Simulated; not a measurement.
Level of theory: DFT PBE, scalar-relativistic, plane waves, PAW. All cells share a 420 eV cutoff and Γ-centred k meshes spaced at most about 0.3 Å⁻¹ (about 0.25 or finer for metals, 2π included). Spin is collinear.

All energies are static (0 K, no zero-point motion).

Compare these two cells of CaTiV₂Cl, each relaxed at this level.

A. (parallel moments up to 0.9 μB)

```
Ca Ti V Cl
1.0
     3.63694    0.00000    0.00000
     0.00000    3.63694    0.00000
     0.00000    0.00000    7.30750
Ca Ti V Cl
1 1 2 1
Direct
  0.50000 0.50000 0.00000
  0.50000 0.50000 0.50000
  0.00000 0.00000 0.65597
  0.00000 0.00000 0.34403
  0.00000 0.00000 0.00000
```

B. (no moments)

```
Ca Ti V Cl
1.0
     3.23508    0.00000    0.00000
     0.00000    3.23508    0.00000
     0.00000    0.00000    9.28404
Ca Ti V Cl
1 1 2 1
Cartesian
  1.6175 1.6175 7.3674
  0.0000 0.0000 3.0350
  0.0000 0.0000 0.4377
  1.6175 1.6175 1.5078
  0.0000 0.0000 5.6245
```

Task: Which form is favoured at zero pressure, and by what margin per atom?

Result: B is lower, by 204 meV/atom. A has space group P4/mmm (No. 123), 19.3 Å³/atom and no gap on its mesh; B has space group P4mm (No. 99), 19.4 Å³/atom and no gap. Counting Ca, Ti or V atoms around Cl (for each partner element, those within 1.25 times its shortest distance or 1.15 times the sum of covalent radii, where it is the nearest in units of that sum or under 1.3), A has Cl 6 and B has Cl 5. Their magnetic states differ too. In A, around Ca lie 4 Cl at 2.57 Å, 8 V at 3.60 Å, 4 Ca at 3.64 Å and 2 Ti at 3.65 Å; around Ti lie 8 V at 2.81 Å, 4 Ti at 3.64 Å and 2 Ca at 3.65 Å; V has 1 V at 2.28 Å, 1 Cl at 2.51 Å, 4 Ti at 2.81 Å and 4 Ca at 3.60 Å; Cl has 2 V at 2.51 Å and 4 Ca at 2.57 Å. In B, Ca is surrounded by 4 Cl at 2.88 Å, 4 Ca at 3.24 Å and 5 V at 3.28–3.42 Å; around Ti lie 1 Cl at 2.59 Å, 5 V at 2.60–2.75 Å and 4 Ti at 3.24 Å; around V on its first site lie 4 V at 2.53 Å, 1 Ti at 2.60 Å, 4 V at 3.24 Å and 4 Ca at 3.28 Å; around Cl lie 1 Ti at 2.59 Å, 4 Ca at 2.88 Å and 4 Cl at 3.24 Å; 1 more site not described. Both come from invented guesses.

No Hubbard U is applied to the 3d shell of V. Another magnetic order may lie lower. Cells relaxed within their symmetry can be saddle points.
